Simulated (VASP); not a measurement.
# Cd₇Se₈: saddle point by the improved dimer method

Cd₇Se₈, defect, 15 atoms in the cell. PBE, improved dimer method; PAW potentials Cd, Se (PBE set).

Path: a Cd atom hops into a neighbouring Cd vacancy; Charge of the cell: -2; Atoms free in the vibrations (from 0): 3, 8, 11, 13, 14.

## Input

INCAR.step1:
```
ALGO = Normal ; EDIFF = 1E-7
EDIFFG = -0.005 ; ENCUT = 300
IBRION = 2 ; ISIF = 2
ISMEAR = 0 ; ISYM = 0
KPAR = 8 ; LASPH = T
LCHARG = F ; LREAL = F
LWAVE = F ; NELECT = 134.0
NELM = 100 ; NSW = 100
POTIM = 0.5 ; PREC = Accurate
SIGMA = 0.05
```

INCAR.step2, as INCAR.step1 but for:
```
- EDIFF = 1E-7
- EDIFFG = -0.005
+ EDIFF = 1E-6
+ EDIFFG = -0.02
```

INCAR.step3, as INCAR.step2 but for:
```
- IBRION = 2
- ISIF = 2
- NSW = 100
- POTIM = 0.5
+ IBRION = 44
+ NSW = 600
```

INCAR.step4, as INCAR.step3 but for:
```
- EDIFF = 1E-6
- EDIFFG = -0.02
- IBRION = 44
- NSW = 600
+ EDIFF = 1E-7
+ IBRION = 5
+ NFREE = 2
+ NSW = 1
+ POTIM = 0.015
```

KPOINTS:
```
k-points
0
Gamma
  3 3 3
```

POSCAR.step1:
```
Cd7Se8
1.0
   -6.4500000000      3.7239092363      7.0200000000
    6.4500000000     -3.7239092363      7.0200000000
    2.1500000000      3.7239092363     -7.0200000000
Cd Se
7 8
Direct
    0.9166666666      0.0833333334      0.5000000000
    0.9166666666      0.5833333334      0.0000000000
    0.4166666667      0.0833333334      0.0000000000
    0.3333333334      0.1666666666      0.5000000000
    0.8333333334      0.6666666667      0.5000000000
    0.8333333334      0.1666666667      0.0000000000
    0.3333333334      0.6666666666      0.0000000000
    0.6091666666      0.7758333334      0.5000000000
    0.1091666667      0.2758333334      0.5000000000
    0.1091666667      0.7758333334      0.0000000000
    0.6091666667      0.2758333333      0.0000000000
    0.5258333334      0.3591666666      0.5000000000
    0.0258333334      0.8591666667      0.5000000000
    0.0258333333      0.3591666667      0.0000000000
    0.5258333334      0.8591666667      0.0000000000
```

POSCAR.step2:
```
Cd7Se8
1.0
   -6.4500000000      3.7239092363      7.0200000000
    6.4500000000     -3.7239092363      7.0200000000
    2.1500000000      3.7239092363     -7.0200000000
Cd Se
7 8
Direct
    0.9166666666      0.0833333334      0.5000000000
    0.9166666666      0.5833333334      0.0000000000
    0.4166666667      0.0833333334      0.0000000000
    0.4166666667      0.5833333333      0.5000000000
    0.8333333334      0.6666666667      0.5000000000
    0.8333333334      0.1666666667      0.0000000000
    0.3333333334      0.6666666666      0.0000000000
    0.6091666666      0.7758333334      0.5000000000
    0.1091666667      0.2758333334      0.5000000000
    0.1091666667      0.7758333334      0.0000000000
    0.6091666667      0.2758333333      0.0000000000
    0.5258333334      0.3591666666      0.5000000000
    0.0258333334      0.8591666667      0.5000000000
    0.0258333333      0.3591666667      0.0000000000
    0.5258333334      0.8591666667      0.0000000000
```

POSCAR.step3:
```
Cd7Se8                                  
1.0
   -6.4500000000      3.7239092363      7.0200000000
    6.4500000000     -3.7239092363      7.0200000000
    2.1500000000      3.7239092363     -7.0200000000
Cd Se
7 8
Direct
    0.9039579631      0.0764549870      0.4931741405
    0.9161962524      0.5652230408      0.9903965301
    0.4222879673      0.0676299333      0.0007503402
    0.3506784534      0.3740825532      0.5084386715
    0.8297338060      0.6496123625      0.4983973296
    0.8248836859      0.1528244198      0.9945522842
    0.3298930510      0.6618538038      0.0078526368
    0.5974950110      0.7568685010      0.5057669840
    0.0970092321      0.2503571871      0.5016727506
    0.1147970376      0.7783453139      1.0207202039
    0.5922747333      0.2545256707     -0.0253165409
    0.5665286978      0.3388210980      0.5016396357
    0.0234074336      0.8366973518      0.4974879376
    0.0342329351      0.3519172229      0.0115274019
    0.5152337648      0.8375958613      0.9801793825

   -0.0659751327      0.0380531539     -0.0159130172
   -0.0029538955      0.0086476056      0.0010083923
   -0.0088391489     -0.0017116454      0.0010723158
    0.4567871429     -0.2637411097      0.7728005211
   -0.0900924560      0.0519525003     -0.0828294194
    0.0203705192      0.0506324471     -0.1151449715
   -0.0336071041     -0.0429767000     -0.1150776850
   -0.0409511921      0.0236212133      0.0042352008
   -0.0870895550      0.0502985158     -0.0353743799
    0.0185081855      0.0472583951     -0.0300316848
   -0.0317172765     -0.0397065552     -0.0300083163
   -0.0815840112      0.0471685381     -0.1170905091
   -0.0408992789      0.0236410594     -0.0713940106
   -0.0278028930     -0.0342850016     -0.0831383517
    0.0158460963      0.0411475832     -0.0831140845
```

POSCAR.step4:
```
Cd7Se8
1.0
   -6.4500000000      3.7239092363      7.0200000000
    6.4500000000     -3.7239092363      7.0200000000
    2.1500000000      3.7239092363     -7.0200000000
Cd Se
7 8
Selective dynamics
Direct
    0.9201977259      0.0563071855      0.4992849541  F F F
    0.9615205910      0.5796573902      0.0328799153  F F F
    0.4266116807      0.0446434881      0.9630129918  F F F
    0.3292780672      0.3478218323      0.5007545609  T T T
    0.8055912736      0.6303496926      0.4989870169  F F F
    0.7953180139      0.1490846449      0.9462279962  F F F
    0.3484705652      0.7026666020      0.0534357370  F F F
    0.5816590051      0.7514524316      0.4997421131  F F F
    0.0799327027      0.2854975545      0.4998020711  T T T
    0.1269801246      0.8176088504      0.0631164634  F F F
    0.5632312917      0.2534844072      0.9351129347  F F F
    0.5753013837      0.3645361800      0.4980720674  T T T
    0.0196376499      0.8204283387      0.4981634000  F F F
    0.0612525875      0.3434972253      0.0367120194  T T T
    0.5236273618      0.8057734837      0.9619354471  T T T
```

POSCAR.step5:
```
Cd7Se8
1.0
   -6.4500000000      3.7239092363      7.0200000000
    6.4500000000     -3.7239092363      7.0200000000
    2.1500000000      3.7239092363     -7.0200000000
Cd Se
7 8
Selective dynamics
Direct
    0.9029711473      0.0898188683      0.5000400969  F F F
    0.9006579180      0.5572633852      0.9715541913  F F F
    0.4290436720      0.0856096848      0.0283272974  F F F
    0.3399900227      0.1732582648      0.5000366847  T T T
    0.8286074563      0.6780445370      0.5000640344  F F F
    0.8363903328      0.1616863471      0.9758857541  F F F
    0.3604814339      0.6857407555      0.0240588884  F F F
    0.5906095056      0.7608419118      0.5000121915  F F F
    0.1041319965      0.2751406778      0.4999762335  T T T
    0.1048909771      0.7685771681      0.9958192325  F F F
    0.6090947504      0.2727921722      0.0042541630  F F F
    0.5134048198      0.3751612140      0.4999445000  T T T
    0.0262362432      0.8606410136      0.4999737061  F F F
    0.0609611482      0.3786177110      0.0451405450  T T T
    0.5158619100      0.8334729557      0.9549124812  T T T
```

Commands (each step's output is kept before the next begins):
```
cat potpaw_PBE.64/Cd/POTCAR potpaw_PBE.64/Se/POTCAR > POTCAR
cp INCAR.step1 INCAR
cp POSCAR.step1 POSCAR
mpirun -np 8 vasp_std > vasp.out
cp INCAR.step2 INCAR
cp POSCAR.step2 POSCAR
mpirun -np 8 vasp_std > vasp.out
# the block under the positions in POSCAR is the starting axis: the straight line between the two relaxed ends
cp INCAR.step3 INCAR
cp POSCAR.step3 POSCAR
mpirun -np 8 vasp_std > vasp.out
# POSCAR: the saddle point
cp INCAR.step4 INCAR
cp POSCAR.step4 POSCAR
mpirun -np 8 vasp_std > vasp.out
# POSCAR: the relaxed minimum
cp POSCAR.step5 POSCAR
mpirun -np 8 vasp_std > vasp.out
```

## Result

- Barrier (eV): 0.887
- Barrier with zero-point energies (eV): 0.872
- Imaginary frequency (cm⁻¹): 30
- Imaginary modes at the saddle: 1
- Attempt frequency (THz): 19.3
- Force evaluations of the dimer: 116
- Largest force left (eV/Å): 0.0115

Vibrations (cm⁻¹; a negative value is imaginary):

| Mode | Minimum | Saddle |
|---|---|---|
| 1 | 172 | 236 |
| 2 | 168 | 177 |
| 3 | 156 | 158 |
| 4 | 156 | 149 |
| 5 | 154 | 143 |
| 6 | 152 | 136 |
| 7 | 146 | 132 |
| 8 | 136 | 121 |
| 9 | 135 | 117 |
| 10 | 134 | 113 |
| 11 | 121 | 103 |
| 12 | 118 | 73 |
| 13 | 107 | 50 |
| 14 | 82 | 45 |
| 15 | 60 | -30 |

Harmonic rate, classical:

| Temperature (K) | Jumps per second |
|---|---|
| 300 | 0.024 |
| 600 | 6.8e+05 |
| 900 | 2.1e+08 |

The cell is CdSe (16 atoms) with one Cd atom missing.

Limits: the cell holds 15 atoms, so the vacancy or interstitial meets its own images and the barrier isn't that of a lone defect; the cell is charged against a uniform background; the barrier compares two equally charged cells; the attempt frequency counts five atoms alone, the hopping one and four around it, while all others are held.

VASP 6.6.1 took 3168 s on 8 cores (AMD EPYC 9R45 (Zen 5)), a shared host.
